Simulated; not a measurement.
Computed with an electronic-structure code, DFT PBE, scalar-relativistic, plane waves, PAW. Several structures of HfGa₂Te₃ were relaxed, and the powder pattern of one of them was computed from 10° to 70° in 2θ (λ = 1.5406 Å; lines under 1 % are left out).

Cu Kα1 powder pattern (kinematic, no thermal factors).
```json
{"2θ (°)": "10.63", "relative intensity": "18"}
{"2θ (°)": "20.96", "relative intensity": "2"}
{"2θ (°)": "21.36", "relative intensity": "2"}
{"2θ (°)": "23.56", "relative intensity": "8"}
{"2θ (°)": "29.82", "relative intensity": "2"}
{"2θ (°)": "30.11", "relative intensity": "8"}
{"2θ (°)": "31.74", "relative intensity": "100"}
{"2θ (°)": "32.28", "relative intensity": "48"}
{"2θ (°)": "36.97", "relative intensity": "78"}
{"2θ (°)": "38.81", "relative intensity": "2"}
{"2θ (°)": "42.67", "relative intensity": "46"}
{"2θ (°)": "43.51", "relative intensity": "1"}
{"2θ (°)": "44.11", "relative intensity": "3"}
{"2θ (°)": "49.32", "relative intensity": "2"}
{"2θ (°)": "53.11", "relative intensity": "3"}
{"2θ (°)": "53.64", "relative intensity": "18"}
{"2θ (°)": "54.50", "relative intensity": "43"}
{"2θ (°)": "59.04", "relative intensity": "1"}
{"2θ (°)": "59.70", "relative intensity": "2"}
{"2θ (°)": "61.94", "relative intensity": "15"}
{"2θ (°)": "62.59", "relative intensity": "2"}
{"2θ (°)": "64.01", "relative intensity": "17"}
{"2θ (°)": "67.56", "relative intensity": "5"}
```

Question: Which structure gives it?
A. Space group I4/mmm (No. 139), tetragonal, a = 5.861 Å, c = 12.392 Å. Hf is surrounded by 4 Te at 2.93 Å; around Ga lie 2 Te at 3.10 Å; around Te on a site of symmetry mmm lie 2 Hf at 2.93 Å, 2 Te at 2.93 Å and 2 Ga at 3.10 Å; 1 more site not described.
B. Space group P-4m2 (No. 115), tetragonal, a = 4.234 Å, c = 8.313 Å. Around Hf lie 4 Te at 2.99 Å, 4 Ga at 3.34 Å and 4 Te at 3.50 Å; Ga has 5 Te at 2.93–3.00 Å, 2 Hf at 3.34 Å and 2 Te at 3.34 Å; Te on a site of symmetry 2mm has 5 Ga at 2.93–3.00 Å, 2 Hf at 3.50 Å and 2 Te at 3.50 Å; 1 more site not described.
C. Space group P6/mmm (No. 191), hexagonal, a = 7.193 Å, c = 3.835 Å. Hf is surrounded by 6 Te at 3.60 Å and 2 Hf at 3.84 Å; Ga is surrounded by 6 Te at 2.83 Å; Te has 4 Ga at 2.83 Å, 4 Te at 3.60 Å and 2 Hf at 3.60 Å.

Answer: B. Its strongest line, at 2θ = 31.74°, has d = λ/(2 sin θ) = 2.817 Å and is the (1 1 1) reflection of the conventional P-4m2 cell with a = 4.234 Å, c = 8.313 Å. The others have their strongest lines at 14.3° (A); 37.2° (C).

The cells needn't be stable.
